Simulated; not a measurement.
An input:

```yaml
crystal:
  lattice:
    - [2.3154163649, 0.0, 0.0]
    - [-1.1577081825, 2.0052093924, 0.0]
    - [0.0, 0.0, 3.8074183775]
  atoms:
    - { symbol: Ni, position: [0.3333333333, 0.6666666667, 0.25] }
    - { symbol: Ni, position: [0.6666666667, 0.3333333333, 0.75] }
hamiltonian:
  xc: lda
  pseudopotentials:
    kind: paw
    paw:
      Ni: "pseudopotentials/Ni.paw"
basis:
  ecutwfc: 420
  fft_grid_basis: typed
kpoints:
  mp_grid: { grid: [17, 17, 9], shift: [0, 0, 0] }
magnetization:
  spin_polarized: false
scf:
  occupations: { method: fermi_dirac, width: 0.1 }
  lower_state_search: "off"
output:
  stress: true
```

Terminal output

```
Warning: the record states the generating functional pbe (its physics header spells it `PBE`), which answers neither for hamiltonian.xc's functional nor for the lda family's — results may be inconsistent (PPs are generated against a specific XC)
Engine: dft, aarch64-unknown-linux-gnu
Pseudopotentials: kind: paw
Pseudopotential: Ni, paw, valence charge 18, recommended cutoff 420 eV (normal) 
Functional definition: SPW92
  exchange = slater_x
  correlation = pw_c
Crystal: 2 atoms, lattice volume = 17.677 Å³
Basis set: ecut = 420 eV, 337 PW (Γ)
Bands: 22, of which v1, the nominal top of the filled ones, is band 18 counted from 1 (17 counted from 0)
Symmetry: 24 space group operations
Space group: P63/mmc (ITA 194), of the structure as read, at distance tolerance 2.6e-5 Å
k-points: 165 of 2601
Non-local potential: Ni, projectors of the file, l = 0: 3, l = 1: 2, l = 2: 3, l = 3: 1
PAW form: soft (Blöchl's): semilocal exchange-correlation on the pseudo side does not see the compensation charge
PAW frozen core: Ni, regenerated for the run's functional, and the local potential with it (the file was generated under x = pbe(κ = 0.804, μ = 0.2195149727645171), c = pbe(β = 0.06672455060314922))
PAW one-centre angular grid: Ni, 590 points (default); XC on 64 Gauss nodes
Initial density: superposition of atomic densities (neutral atoms: chi_scale 0, normalization atom), corrected by the library's trained network
Initial wavefunctions: pseudopotential atomic-orbital guess
Functional: x = slater, c = lda
SCF iter   1: F=—  HF=-11546.437159 eV  |F-HF|=—  |Δ(HF+E_count)|=         —  Δρ=2.69e-2  dr2=5.34e-2  ethr=1.77e-3  ⟨swp⟩=4.9  Hψ=13617  notcnv=0
SCF iter   2: F=—  HF=-11546.426031 eV  |F-HF|=—  |Δ(HF+E_count)|=   1.11e-2  Δρ=8.45e-3  dr2=5.13e-3  ethr=1.48e-4  ⟨swp⟩=3.0  Hψ=7387  notcnv=0
SCF iter   3: F=—  HF=-11546.425172 eV  |F-HF|=—  |Δ(HF+E_count)|=   8.59e-4  Δρ=1.18e-3  dr2=7.24e-5  ethr=1.43e-5  ⟨swp⟩=2.5  Hψ=5636  notcnv=0
SCF iter   4: F=—  HF=-11546.425141 eV  |F-HF|=—  |Δ(HF+E_count)|=   3.10e-5  Δρ=2.39e-4  dr2=1.91e-6  ethr=2.01e-7  ⟨swp⟩=2.4  Hψ=6150  notcnv=0
SCF iter   5: F=—  HF=-11546.425140 eV  |F-HF|=—  |Δ(HF+E_count)|=   4.56e-7  Δρ=4.95e-5  dr2=1.54e-7  ethr=5.31e-9  ⟨swp⟩=2.0  Hψ=5127  notcnv=0
SCF iter   6: F=-11546.425140 eV  HF=-11546.425140 eV  |F-HF|=7.39e-10  |Δ(HF+E_count)|=   4.83e-8  Δρ=6.69e-6  dr2=2.71e-9  ethr=2.78e-10  ⟨swp⟩=5.2  Hψ=15423  notcnv=0
SCF 1 converged in 6 iterations: F = -11546.425140 eV  dr2 = 2.71e-9
SCF converged after 6 iterations
Free energy (F): -11546.425140 eV
Harris-Foulkes:  -11546.425140 eV  (|F-HF|=7.39e-10)
Internal energy: -11546.263914 eV  (E = F + TS)
E sigma→0 (E₀):  -11546.344527 eV
Entropy (-TS):   -0.161226 eV (-80.613 meV/atom)
Fermi energy:    22.882571 eV
--- Per-component energies (eV) ---
  E_band       = -404.509379
  E_kinetic    = 575.926735
  E_local      = -6183.458122  (includes V_loc(G=0)·N_el)
  E_nonlocal   = 1275.997849
  E_hartree    = 2599.011007
  E_xc         = -173.836810
  E_vxc        = -225.130292  (∫ρ·V_xc dr)
  E_paw        = -3123.672098  (= ΣΔE_a)
  E_vpaw       = -1045.865752  (= ΣTr[D̂ρ^β])
  E_aug_tail   = 0.000700  (compensation charges beyond the density's cutoff)
  E_ewald      = -6517.101416
  E_core_change = 0.868241  (= ΣΔE_core)
  E_smearing   = -0.161226  (= −TS)
  E_closure    = 0.000000  (closes the sum)
  Σ components = -11546.425140   (vs F -11546.425140, Δ=0.00e0)
--- Stress (GPa, compression-positive) ---
       44.027962       0.000000       0.000000
        0.000000      44.027962       0.000000
        0.000000       0.000000      44.285221
  P = ⅓ Tr σ = 44.1137 GPa (441.137 kbar)
```

Run time: the run behind this (2 atoms in its input) took 1.4 s of wall time on 2 threads of Arm Neoverse V2. The host was shared, so the time is rough. The program was a development build.
